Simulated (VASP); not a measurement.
## A single sheet of ScHCl: what the settings do to the level below the vacuum

Wanted: the error that each setting leaves in the work function or ionisation potential of a single sheet of ScHCl.

Main program and level: VASP 6.6.1; LDA; plane waves and PAW (Cl, Sc_sv, H), in the first sound run; inputs show where later runs differ.

**1. Set-up**

The cell holds 6 atoms: 2 Cl, 2 Sc and 2 H. Its edges and angles: a = 3.495 Å, b = 3.495 Å, c = 20.744 Å, α = 90.0°, β = 90.0°, γ = 120.0°. It derives from ScHCl. 1 sheet cut from a layered arrangement of the crystal. Vacuum lies along c.

**2. The base run**

The base run sets the number that all others are held against.

INCAR reads:

```
SYSTEM = ScHCl
PREC = Normal
ENCUT = 350
EDIFF = 1E-06
NELM = 120
ISMEAR = 0
SIGMA = 0.05
LREAL = .FALSE.
ALGO = Normal
GGA = CA
NBANDS = 25
LORBIT = 11
LWAVE = .FALSE.
LCHARG = .FALSE.
KPAR = 4
IDIPOL = 3
LDIPOL = .TRUE.
DIPOL = 0.5 0.5 0.5
LVHAR = .TRUE.
LVACPOTAV = .TRUE.
NEDOS = 1500
```

POSCAR reads:

```
ScHCl
1.0
    3.4952533660      0.0000000000      0.0000000000
   -1.7476266830      3.0269782080      0.0000000000
    0.0000000000      0.0000000000     20.7437988004
Cl Sc H
2 2 2
Direct
    0.3333333330      0.6666666670      0.6384461650
    0.3333333330      0.6666666670      0.3615538350
    0.6666666670      0.3333333330      0.5604788170
    0.0000000000      0.0000000000      0.4395211830
    0.0000000000      0.0000000000      0.5360099470
    0.6666666670      0.3333333330      0.4639900530
```

KPOINTS reads:

```
Automatic mesh
0
Gamma
9 9 1
0 0 0
```

PAW data sets: Cl, Sc_sv and H (PBE family, release 64).

Launch:

```bash
$ mpirun -np 4 vasp_std
```

Output:

```text
[banner, memory and clock lines left out]
running    4 mpi-ranks, on    1 nodes
 distrk:  each k-point on    1 cores,    4 groups
 distr:  one band on    1 cores,    1 groups

 POSCAR found type information on POSCAR ClScH
 POSCAR found :  3 types and       6 ions
|                                                                             |
|               ----> ADVICE to this user running VASP <----                  |
|                                                                             |
|     You enforced a specific xc type in the INCAR file but a different       |
|     [... a line on the potential file left out ...]
|     I HOPE YOU KNOW WHAT YOU ARE DOING!                                     |
|                                                                             |

 LDA part: xc-table for (Slater(with rela. corr.)+CA(PZ))
 , standard interpolation
 POSCAR, INCAR and KPOINTS ok, starting setup
 FFT: planning ... GRIDC
 FFT: planning ... GRID_SOFT
 FFT: planning ... GRID
 WAVECAR not read
 entering main loop
       N       E                     dE             d eps       ncg     rms          rms(c)
DAV:   1     0.460040858517E+03    0.46004E+03   -0.15030E+04   736   0.954E+02
DAV:   2     0.279148991716E+02   -0.43213E+03   -0.42635E+03   776   0.455E+02
DAV:   3    -0.339695393466E+02   -0.61884E+02   -0.61187E+02  1032   0.150E+02
DAV:   4    -0.368823897395E+02   -0.29129E+01   -0.29039E+01   904   0.292E+01
DAV:   5    -0.369649827142E+02   -0.82593E-01   -0.82453E-01  1000   0.549E+00    0.147E+01
DAV:   6    -0.338212522131E+02    0.31437E+01   -0.81042E+00   862   0.273E+01    0.525E+00
DAV:   7    -0.333944813497E+02    0.42677E+00   -0.18881E+00   912   0.958E+00    0.146E+00
DAV:   8    -0.333745305641E+02    0.19951E-01   -0.30775E-01   856   0.483E+00    0.768E-01
DAV:   9    -0.333718994767E+02    0.26311E-02   -0.28540E-02   840   0.147E+00    0.580E-01
DAV:  10    -0.333700740742E+02    0.18254E-02   -0.19021E-02   823   0.102E+00    0.293E-01
DAV:  11    -0.333692882768E+02    0.78580E-03   -0.69627E-03   880   0.704E-01    0.198E-01
DAV:  12    -0.333698610597E+02   -0.57278E-03   -0.20546E-03   967   0.238E-01    0.878E-02
DAV:  13    -0.333703150529E+02   -0.45399E-03   -0.30342E-04   872   0.185E-01    0.992E-02
DAV:  14    -0.333709717211E+02   -0.65667E-03   -0.10397E-03   806   0.191E-01    0.331E-02
DAV:  15    -0.333713631088E+02   -0.39139E-03   -0.23431E-04   888   0.841E-02    0.584E-02
DAV:  16    -0.333714711086E+02   -0.10800E-03   -0.91526E-05   832   0.491E-02    0.112E-02
DAV:  17    -0.333715763625E+02   -0.10525E-03   -0.11698E-05   711   0.224E-02    0.107E-02
DAV:  18    -0.333716003880E+02   -0.24025E-04   -0.50309E-06   696   0.155E-02    0.277E-03
DAV:  19    -0.333716222922E+02   -0.21904E-04   -0.57860E-06   640   0.155E-02    0.115E-02
DAV:  20    -0.333716318771E+02   -0.95849E-05   -0.34525E-06   638   0.112E-02    0.223E-03
DAV:  21    -0.333716443455E+02   -0.12468E-04   -0.10927E-06   487   0.835E-03    0.367E-03
DAV:  22    -0.333716529825E+02   -0.86371E-05   -0.40216E-07   518   0.798E-03    0.183E-03
DAV:  23    -0.333716546484E+02   -0.16659E-05   -0.11807E-07   406   0.418E-03    0.154E-03
DAV:  24    -0.333716564824E+02   -0.18339E-05   -0.28796E-07   512   0.480E-03    0.114E-03
DAV:  25    -0.333716566366E+02   -0.15420E-06   -0.72041E-08   390   0.427E-03
|                                                                             |
|           W    W    AA    RRRRR   N    N  II  N    N   GGGG   !!!           |
|           W    W   A  A   R    R  NN   N  II  NN   N  G    G  !!!           |
|           W    W  A    A  R    R  N N  N  II  N N  N  G       !!!           |
|           W WW W  AAAAAA  RRRRR   N  N N  II  N  N N  G  GGG   !            |
|           WW  WW  A    A  R   R   N   NN  II  N   NN  G    G                |
|           W    W  A    A  R    R  N    N  II  N    N   GGGG   !!!           |
|                                                                             |
|     Did not find any points to average over, which means that no vacuum     |
|     field-free region was found. Please increase the size of  your cell     |
|     in the dimension of the dipole correction to obtain accurate            |
|     workfunction values.                                                    |
|                                                                             |

   1 F= -.33371657E+02 E0= -.33369779E+02  d E =-.375428E-02
```

The job ended after 19 s (4 MPI ranks of AMD EPYC 7R43, shared host; peak memory 0.55 GiB).

Lines that name or quote the potential files are left out of all logs, and their timing lines are given in words.

From OUTCAR (step 2):

```text
ion  position               nearest neighbor table
   1  0.333  0.667  0.638-   3 2.59   3 2.59   3 2.59
   2  0.333  0.667  0.362-   4 2.59   4 2.59   4 2.59
   3  0.667  0.333  0.560-   6 2.00   5 2.08   5 2.08   5 2.08   1 2.59   1 2.59   1 2.59   4 3.22
                             4 3.22   4 3.22
   4  0.000  0.000  0.440-   5 2.00   6 2.08   6 2.08   6 2.08   2 2.59   2 2.59   2 2.59   3 3.22
                             3 3.22   3 3.22
   5  0.000  0.000  0.536-   4 2.00   3 2.08   3 2.08   3 2.08
   6  0.667  0.333  0.464-   3 2.00   4 2.08   4 2.08   4 2.08

  LATTYP: Found a hexagonal cell.
 ALAT       =     3.4952533660
 C/A-ratio  =     5.9348483867

 Subroutine GETGRP returns: Found 12 space group operations
 (whereof  6 operations were pure point group operations)

The static configuration has the point symmetry C_3v.
 The point group associated with its full space group is D_3d.

 Found     12 irreducible k-points:

   k-points           NKPTS =     12   k-points in BZ     NKDIM =     12   number of bands    NBANDS=     25

   dimension x,y,z NGX =    16 NGY =   16 NGZ =   96
   dimension x,y,z NGXF=    32 NGYF=   32 NGZF=  192

   ENCUT  =  350.0 eV  25.72 Ry    5.07 a.u.   5.33  5.33 31.64*2*pi/ulx,y,z

   NELECT =      38.0000    total number of electrons

 k-points in reciprocal lattice and weights: Automatic mesh
   0.00000000  0.00000000  0.00000000       0.012
   0.11111111  0.00000000  0.00000000       0.074
   0.22222222  0.00000000  0.00000000       0.074
   0.33333333  0.00000000  0.00000000       0.074
   0.44444444  0.00000000  0.00000000       0.074
   0.11111111  0.11111111  0.00000000       0.074
   0.22222222  0.11111111  0.00000000       0.148
   0.33333333  0.11111111  0.00000000       0.148
   0.44444444  0.11111111  0.00000000       0.074
   0.22222222  0.22222222  0.00000000       0.074
   0.33333333  0.22222222  0.00000000       0.148
   0.33333333  0.33333333  0.00000000       0.025

 dipolmoment           0.000000      0.000000      0.000002 electrons x Angstroem

 average (electrostatic) potential at core
       1 -97.9085       2 -97.9086       3 -51.7302       4 -51.7302       5 -37.2012
       6 -37.2005

 E-fermi :  -0.4205

 k-point     1 :       0.0000    0.0000    0.0000
  band No.  band energies     occupation
    ...
     14      -4.8924      2.00000
     15      -4.8924      2.00000
     16      -4.8525      2.00000
     17      -4.8524      2.00000
     18      -4.3013      2.00000
     19      -0.0487      0.00000
     20      -0.0487      0.00000
     21       0.1130      0.00000
     22       0.3646      0.00000
     23       0.3646      0.00000
    ...

 k-point     2 :       0.1111    0.0000    0.0000
  band No.  band energies     occupation
    ...
     15      -4.9497      2.00000
     16      -4.9096      2.00000
     17      -4.8545      2.00000
     18      -4.2847      2.00000
     19      -0.4432      1.47948
     20      -0.0525      0.00000
     21       0.1724      0.00000
     22       0.4048      0.00000
     23       0.5038      0.00000
     24       0.8419      0.00000
    ...

 k-point     3 :       0.2222    0.0000    0.0000
  band No.  band energies     occupation
    ...
     15      -5.0911      2.00000
     16      -5.0562      2.00000
     17      -5.0512      2.00000
     18      -4.6245      2.00000
     19      -1.0960      2.00000
     20       0.0588      0.00000
     21       0.0713      0.00000
     22       0.6805      0.00000
     23       0.8426      0.00000
     24       1.0065      0.00000
    ...

  Total       -3.0142233     -3.0142233     -2.5985382     -0.0000000      0.0000000     -0.0000000
  in kB      -22.0044116    -22.0044116    -18.9698302     -0.0000000      0.0000000     -0.0000000
  external PRESSURE =     -20.9928845 kB  Pullay stress =       0.0000000 kB

  energy-cutoff  :      350.00
  volume of cell :      219.47
      direct lattice vectors                 reciprocal lattice vectors
     3.495253366  0.000000000  0.000000000     0.286102292  0.165181235  0.000000000
    -1.747626683  3.026978208  0.000000000     0.000000000  0.330362471  0.000000000
     0.000000000  0.000000000 20.743798800     0.000000000  0.000000000  0.048207178

 POSITION                                       TOTAL-FORCE (eV/Angst)
 -----------------------------------------------------------------------------------
     -0.00000      2.01799     13.24380        -0.000000      0.000000     -0.497069
     -0.00000      2.01799      7.50000        -0.000000      0.000000      0.497069
      1.74763      1.00899     11.62646         0.000000      0.000000      0.226738
      0.00000      0.00000      9.11734        -0.000000     -0.000000     -0.226738
      0.00000      0.00000     11.11888        -0.000000      0.000000     -0.023817
      1.74763      1.00899      9.62492         0.000000     -0.000000      0.023817
 -----------------------------------------------------------------------------------
    total drift:                                0.000000     -0.000000      0.000187

  FREE ENERGIE OF THE ION-ELECTRON SYSTEM (eV)
  ---------------------------------------------------
  free  energy   TOTEN  =       -33.3716566366 eV

  energy  without entropy=      -33.3679023584  energy(sigma->0) =      -33.36977950

 vacuum level on the upper side and lower side of the slab         3.721         3.721

 total charge
# of ion       s       p       d       tot
------------------------------------------
    1        1.582   3.490   0.000   5.072
    2        1.582   3.490   0.000   5.072
    3        2.170   6.161   1.139   9.469
    4        2.170   6.161   1.139   9.469
    5        0.555   0.008   0.000   0.563
    6        0.555   0.008   0.000   0.563
--------------------------------------------------
tot          8.614  19.319   2.277  30.210

[... 3 further parts left out ...]
```

The PAW data sets were made with PBE, though LDA sets exist; this is a small mismatch.

This step gave:

```
electronic cycles                               : 25
electrons                                       : 38
free energy (TOTEN)                             : -33.37 eV
energy at zero smearing                         : -33.37 eV
Fermi energy                                    : -0.4205 eV
labelled metallic, from the levels on this mesh : yes
dipole moment                                   : 0, 0, 2.00e-6 e·Å
vacuum levels                                   : 3.721, 3.721 eV
work functions of the upper and lower face      : 4.141, 4.141 eV
highest filled level below the vacuum           : 4.141 eV
```

Zero at the Fermi level. The planar average of the electrostatic potential by height:

```
height (Å)  planar average of the electrostatic potential (eV)
       0.0                                                4.14
       0.5                                                4.14
       1.0                                                4.14
       1.5                                                4.14
       2.0                                                4.14
       2.5                                                4.14
       3.0                                                4.14
       3.5                                                4.14
       4.0                                                4.14
       4.5                                                4.14
       5.0                                                4.14
       5.5                                                4.10
       6.0                                                3.88
       6.5                                                2.69
       7.0                                               -4.45
       7.5                                               -12.1
       8.0                                               -7.12
       8.5                                               -4.99
       9.0                                               -7.76
       9.5                                               -7.30
      10.0                                               -2.01
      10.5                                              -0.199
      11.0                                               -5.09
      11.5                                               -8.03
      12.0                                               -6.55
      12.5                                               -4.39
      13.0                                               -10.9
      13.5                                               -9.62
      14.0                                               0.670
      14.5                                                3.54
      15.0                                                4.04
      15.5                                                4.12
      16.0                                                4.14
      16.5                                                4.14
      17.0                                                4.14
      17.5                                                4.14
      18.0                                                4.14
      18.5                                                4.14
      19.0                                                4.14
      19.5                                                4.14
      20.0                                                4.14
      20.5                                                4.14
```

Density of states in the PAW spheres, an atom over height of the layer and energy from the Fermi level.

Ten even steps from '0' (0.00 states/eV) to '9' (1.88 states/eV), each cell a mean:
```
070070
010010
000000
010010
020020
030030
000000
000000
000000
000000
000000
000000
200002
910019
932239
810018
810018
100001
300003
210012
000000
000000
```
Columns: height of the layer (Å) from 7.5 to 13.2 (not evenly spaced); rows upwards: energy from the Fermi level (eV) from -7.9 to 0.5.

Force by atom:

```
atom  x (eV/Å)  y (eV/Å)  z (eV/Å)   size
 Cl1     0.000     0.000    -0.497  0.497
 Cl2     0.000     0.000     0.497  0.497
 Sc3     0.000     0.000     0.227  0.227
 Sc4     0.000     0.000    -0.227  0.227
  H5     0.000     0.000    -0.024  0.024
  H6     0.000     0.000     0.024  0.024
```

The highest filled level lies 4.14 eV below the vacuum at the upper face.

Only the dipole across the slab is computed (IDIPOL = 3); zeros along the plane are no results.

The map of layer states is cut here 0.5 eV above the Fermi level, so it leaves out the states above that.

[end of part 1 of 5]

[Lines on the potential files, build, host, timing and source positions are cut from VASP's logs without a mark.]

[Logs are printed without paths, hosts, clocks, repeated set-up lines and the standing remarks that a program may print on its own settings, such as how far it seeks lower states.]

[Hosts, paths, dates, database ids (printed as entryN), source tags and the programs' standing remarks are cut or masked in the printed files.]

[In band tables of VASP the shares of atoms and orbitals are scaled to a sum of 1 inside the atoms' spheres.]

[Runs that stopped without an error message from VASP are left out.]
